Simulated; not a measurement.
Input

```yaml
crystal:
  lattice:
    - [0.0, 2.6880341352, 2.6880341352]
    - [2.6880341352, 0.0, 2.6880341352]
    - [2.6880341352, 2.6880341352, 0.0]
  atoms:
    - { symbol: Mn, position: [0.125, 0.125, 0.125], spin: 2.622 }
    - { symbol: Mn, position: [0.875, 0.875, 0.875], spin: -2.622 }
hamiltonian:
  xc: rpbe
  pseudopotentials:
    kind: paw
    paw:
      Mn: "pseudopotentials/Mn.paw"
basis:
  ecutwfc: 420
  fft_grid_basis: typed
kpoints:
  mp_grid: { grid: [12, 12, 12], shift: [0, 0, 0] }
magnetization:
  spin_polarized: true
scf:
  occupations: { method: fermi_dirac, width: 0.05 }
  lower_state_search: "off"
output:
  stress: true
```

and its output:

```
Engine: dft, aarch64-unknown-linux-gnu
Pseudopotentials: kind: paw
Pseudopotential: Mn, paw, valence charge 15, recommended cutoff 420 eV (normal) 
Functional definition: RPBE
  parameter kappa = 0.804
  parameter beta = 0.06672455060314922
  exchange = rpbe_x(kappa = kappa, mu = beta*pi^2/3)
  correlation = pbe_c(beta = beta)
Crystal: 2 atoms, lattice volume = 38.845 Å³
Basis set: ecut = 420 eV, 749 PW (Γ)
Bands: 22, of which v1, the nominal top of the filled ones, is band 15 counted from 1 (14 counted from 0)
Symmetry: 24 space group operations
Space group: F-43m (ITA 216), of the structure as read, at distance tolerance 3.4e-5 Å
Magnetic group: BNS 227.130 (UNI 1632), of the structure as read, at distance tolerance 3.4e-5 Å
k-points: 72 of 1728 (time reversal used)
Non-local potential: Mn, projectors of the file, l = 0: 3, l = 1: 2, l = 2: 3, l = 3: 1
PAW form: soft (Blöchl's): semilocal exchange-correlation on the pseudo side does not see the compensation charge
PAW frozen core: Mn, regenerated for the run's functional, and the local potential with it (the file was generated under x = pbe(κ = 0.804, μ = 0.2195149727645171), c = pbe(β = 0.06672455060314922))
PAW one-centre angular grid: Mn, 590 points (default); XC on 64 Gauss nodes
Initial density: superposition of atomic densities (chi_scale 0.1, normalization cell)
Starting moments: Σ|m| = 5.244 μB on 2 of 2 sites
Starting magnetic order: antiferromagnet; an inversion exchanges its spin sublattices: spin-degenerate at every k-point
Initial wavefunctions: pseudopotential atomic-orbital guess
Functional: x = rpbe, c = pbe(β = 0.06672455060314922)
iter 1 solved again at ethr=2.16e-3 eV; its pass at ethr=3.10e-3 eV (dr2=6.48e-1 eV) is discarded
SCF iter   1: F=—  HF=-7804.208533 eV  |F-HF|=—  |Δ(HF+E_count)|=         —  Δρ=2.50e-2 (↑2.50e-2 ↓2.50e-2)  dr2=6.50e-1  dr2_m=8.12e-2  M=0.000 μB ∫|m|=5.228 μB  β_m=1.00  ethr=2.16e-3  ⟨swp⟩=1.0  Hψ=16377  notcnv=0
spin=Collinear: Kerker preconditioning applied to the charge; magnetization (m = ρ↑ − ρ↓) channel mixes plain (no charge-response kernel on spin).
SCF iter   2: F=—  HF=-7804.408120 eV  |F-HF|=—  |Δ(HF+E_count)|=   2.00e-1  Δρ=1.77e-2 (↑1.77e-2 ↓1.77e-2)  dr2=3.13e-1  dr2_m=3.97e-2  M=0.000 μB ∫|m|=5.548 μB  β_m=1.00  ethr=2.16e-3  ⟨swp⟩=2.6  Hψ=5084  notcnv=0
SCF iter   3: F=—  HF=-7804.402120 eV  |F-HF|=—  |Δ(HF+E_count)|=   6.00e-3  Δρ=8.46e-3 (↑8.46e-3 ↓8.45e-3)  dr2=6.53e-2  dr2_m=9.86e-3  M=-0.000 μB ∫|m|=5.706 μB  β_m=1.00  ethr=1.04e-3  ⟨swp⟩=2.0  Hψ=4660  notcnv=0  defer=2
SCF iter   4: F=—  HF=-7804.422450 eV  |F-HF|=—  |Δ(HF+E_count)|=   2.03e-2  Δρ=4.99e-3 (↑4.95e-3 ↓4.99e-3)  dr2=4.28e-3  dr2_m=6.49e-3  M=0.000 μB ∫|m|=5.820 μB  β_m=1.00  ethr=2.18e-4  ⟨swp⟩=2.3  Hψ=5839  notcnv=0  defer=9
SCF iter   5: F=—  HF=-7804.450946 eV  |F-HF|=—  |Δ(HF+E_count)|=   2.85e-2  Δρ=3.21e-3 (↑3.21e-3 ↓3.14e-3)  dr2=2.14e-3  dr2_m=2.56e-3  M=-0.000 μB ∫|m|=5.889 μB  β_m=1.00  ethr=1.43e-5  ⟨swp⟩=2.4  Hψ=5090  notcnv=0  defer=9
SCF iter   6: F=—  HF=-7804.473682 eV  |F-HF|=—  |Δ(HF+E_count)|=   2.27e-2  Δρ=2.28e-3 (↑1.73e-3 ↓2.28e-3)  dr2=3.97e-4  dr2_m=1.31e-3  M=0.001 μB ∫|m|=5.938 μB  β_m=1.00  ethr=7.12e-6  ⟨swp⟩=2.0  Hψ=6504  notcnv=0  defer=15
SCF iter   7: F=—  HF=-7804.487082 eV  |F-HF|=—  |Δ(HF+E_count)|=   1.34e-2  Δρ=1.73e-3 (↑1.73e-3 ↓1.60e-3)  dr2=7.56e-5  dr2_m=9.18e-4  M=-0.000 μB ∫|m|=5.977 μB  β_m=0.30  ethr=1.32e-6  ⟨swp⟩=2.1  Hψ=4381  notcnv=0  defer=15
Mixer restart at iter 7: flushing history
spin-set hold released at iteration 7 (site moments contracting): the magnetisation degrees of freedom join the quasi-Newton model from the next iteration; the mixer history was flushed
SCF iter   8: F=—  HF=-7804.497766 eV  |F-HF|=—  |Δ(HF+E_count)|=   1.07e-2  Δρ=2.32e-3 (↑2.15e-3 ↓2.32e-3)  dr2=6.92e-5  dr2_m=1.74e-3  M=0.000 μB ∫|m|=6.002 μB  β_m=0.54  ethr=2.52e-7  ⟨swp⟩=2.0  Hψ=5535  notcnv=0  defer=15
SCF iter   9: F=—  HF=-7804.510890 eV  |F-HF|=—  |Δ(HF+E_count)|=   1.31e-2  Δρ=4.09e-3 (↑4.09e-3 ↓3.54e-4)  dr2=6.15e-3  dr2_m=1.64e-3  M=-0.005 μB ∫|m|=6.089 μB  β_m=0.74  ethr=2.31e-7  ⟨swp⟩=2.5  Hψ=6434  notcnv=0  defer=16
SCF iter  10: F=—  HF=-7804.513678 eV  |F-HF|=—  |Δ(HF+E_count)|=   2.79e-3  Δρ=6.45e-3 (↑3.75e-3 ↓6.45e-3)  dr2=4.17e-2  dr2_m=7.02e-4  M=0.014 μB ∫|m|=6.121 μB  β_m=0.57  ethr=2.31e-7  ⟨swp⟩=2.9  Hψ=7075  notcnv=0  defer=19  recentre
SCF iter  11: F=—  HF=-7804.511280 eV  |F-HF|=—  |Δ(HF+E_count)|=   2.40e-3  Δρ=7.18e-4 (↑7.18e-4 ↓4.71e-4)  dr2=8.45e-5  dr2_m=1.00e-4  M=-0.000 μB ∫|m|=6.142 μB  β_m=0.53  ethr=2.31e-7  ⟨swp⟩=2.5  Hψ=7019  notcnv=0  defer=27
SCF iter  12: F=—  HF=-7804.511288 eV  |F-HF|=—  |Δ(HF+E_count)|=   8.51e-6  Δρ=1.14e-4 (↑1.14e-4 ↓1.14e-4)  dr2=2.12e-5  dr2_m=1.01e-6  M=0.000 μB ∫|m|=6.151 μB  β_m=0.68  ethr=2.31e-7  ⟨swp⟩=2.3  Hψ=5268  notcnv=0  defer=29
SCF iter  13: F=—  HF=-7804.511287 eV  |F-HF|=—  |Δ(HF+E_count)|=   1.16e-6  Δρ=5.85e-5 (↑5.85e-5 ↓5.83e-5)  dr2=6.96e-6  dr2_m=2.47e-7  M=0.000 μB ∫|m|=6.152 μB  β_m=0.84  ethr=7.06e-8  ⟨swp⟩=1.0  Hψ=3133  notcnv=0  defer=29
SCF iter  14: F=—  HF=-7804.511287 eV  |F-HF|=—  |Δ(HF+E_count)|=   7.15e-7  Δρ=2.53e-5 (↑2.53e-5 ↓2.48e-5)  dr2=6.34e-7  dr2_m=4.13e-9  M=-0.000 μB ∫|m|=6.153 μB  β_m=0.92  ethr=2.32e-8  ⟨swp⟩=2.0  Hψ=4091  notcnv=0  defer=29
SCF iter  15: F=—  HF=-7804.511287 eV  |F-HF|=—  |Δ(HF+E_count)|=   6.42e-8  Δρ=7.84e-6 (↑7.84e-6 ↓7.67e-6)  dr2=1.04e-7  dr2_m=4.29e-10  M=0.000 μB ∫|m|=6.153 μB  β_m=0.96  ethr=2.11e-9  ⟨swp⟩=2.1  Hψ=4232  notcnv=0  defer=29
SCF iter  16: F=-7804.511287 eV  HF=-7804.511287 eV  |F-HF|=7.04e-10  |Δ(HF+E_count)|=   3.67e-9  Δρ=2.10e-6 (↑2.10e-6 ↓1.86e-6)  dr2=5.64e-9  dr2_m=3.28e-10  M=0.000 μB ∫|m|=6.153 μB  ethr=3.33e-10  ⟨swp⟩=3.1  Hψ=8107  notcnv=0
SCF 1 converged in 16 iterations: F = -7804.511287 eV  dr2 = 5.64e-9
SCF converged after 16 iterations
Magnetization: 0.0000 μB (15.0000 up, 15.0000 down)
Absolute magnetization: 6.1530 μB (∫|ρ↑−ρ↓|, with the PAW one-centre terms)
Spin contamination: 2.4203 ħ² per cell (⟨S²⟩ above its minimum at these occupations)
Per-site moments (μB) at R_I (Å): [(2.7762067864704045, 0.9602611620207101), (-2.7762064205681645, 0.9602611620207101)]
Free energy (F): -7804.511287 eV
Harris-Foulkes:  -7804.511287 eV  (|F-HF|=7.04e-10)
Internal energy: -7804.505200 eV  (E = F + TS)
E sigma→0 (E₀):  -7804.508243 eV
Entropy (-TS):   -0.006087 eV (-3.043 meV/atom)
Fermi energy:    10.264133 eV
--- Per-component energies (eV) ---
  E_band       = -625.791213
  E_kinetic    = 604.862945
  E_local      = -4797.437015  (includes V_loc(G=0)·N_el)
  E_nonlocal   = 488.503474
  E_hartree    = 1983.748352
  E_xc         = -224.410792
  E_vxc        = -286.345212  (∫ρ·V_xc dr)
  E_paw        = -2613.286173  (= ΣΔE_a)
  E_vpaw       = -602.877533  (= ΣTr[D̂ρ^β])
  E_aug_tail   = -0.000020  (compensation charges beyond the density's cutoff)
  E_ewald      = -3246.386596
  E_core_change = -0.099375  (= ΣΔE_core)
  E_smearing   = -0.006087  (= −TS)
  E_closure    = 0.000000  (closes the sum)
  Σ components = -7804.511287   (vs F -7804.511287, Δ=0.00e0)
--- Stress (GPa, compression-positive) ---
       -1.238585       0.000000       0.000000
        0.000000      -1.238585      -0.000000
        0.000000      -0.000000      -1.238585
  P = ⅓ Tr σ = -1.2386 GPa (-12.386 kbar)
```

The RPBE equation of state behind this (2 atoms in its input) needed 8.6 s on 2 threads (processor not recorded). The program was a development build.
